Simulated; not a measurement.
CaI2 (1T monolayer) was relaxed with 5 functionals in a PAW code, cell and atoms free, the symmetry of the start kept (meshes: PBE 6×6×1, r2SCAN 6×6×1, PBEsol 6×6×1, LDA 6×6×1, HSE06 6×6×1). No spin polarisation. The prototype was imposed, so other structures may be more stable.

The HSE06 result:
```yaml
crystal:
  lattice:
    - [4.53612, 0.00000, 0.00000]
    - [-2.26806, 3.92839, 0.00000]
    - [0.00000, 0.00000, 31.21016]
  atoms:
    - { symbol: Ca, position: [0.00000, 0.00000, 0.28837] }
    - { symbol: I, position: [0.33333, 0.66667, 0.34450] }
    - { symbol: I, position: [0.66667, 0.33333, 0.23224] }
```
The sheet repeats along a and b alone.

The sheet's in-plane cell has a = 4.536 Å, b = 4.536 Å (γ = 120.0°), and its outermost atoms lie 3.50 Å apart along the normal. Ca is surrounded by 6 I at 3.15 Å; I is surrounded by 3 Ca at 3.15 Å.

Question: How does the cell change with PBEsol?

Answer: a = 4.431 Å; the area differs by -4.6 % from HSE06's. Ca is surrounded by 6 I at 3.11 Å; I is surrounded by 3 Ca at 3.11 Å.

Question: How does the cell change with PBE?

Answer: a = 4.546 Å; the area differs by +0.4 % from HSE06's. Around Ca lie 6 I at 3.16 Å; around I lie 3 Ca at 3.16 Å.

Question: Held at the r2SCAN cell, what mean stress do LDA and PBE find, and does its sign point to their own minimum?

Answer: Yes. LDA -1.48 N/m, and its relaxed area is -7.4 % from r2SCAN's; PBE +0.21 N/m, and its relaxed area is +1.3 % from r2SCAN's. Compression counts positive, so a positive stress asks for a larger cell.

Run times: 7 timed runs behind this (inputs of 3 atoms) took 4.3 s to 3 min of wall time each (median 18 s), on 2 threads of AMD EPYC 7R13 (Zen 3), plus one NVIDIA H100 GPU for 5 of the runs. Of these: LDA single point, 4.3 s on 2 threads; HSE06 relaxation, 3 min on one NVIDIA H100 GPU, with 2 threads. The times give a sense of scale, and aren't a controlled comparison. The hosts were shared, and the program was a development build.
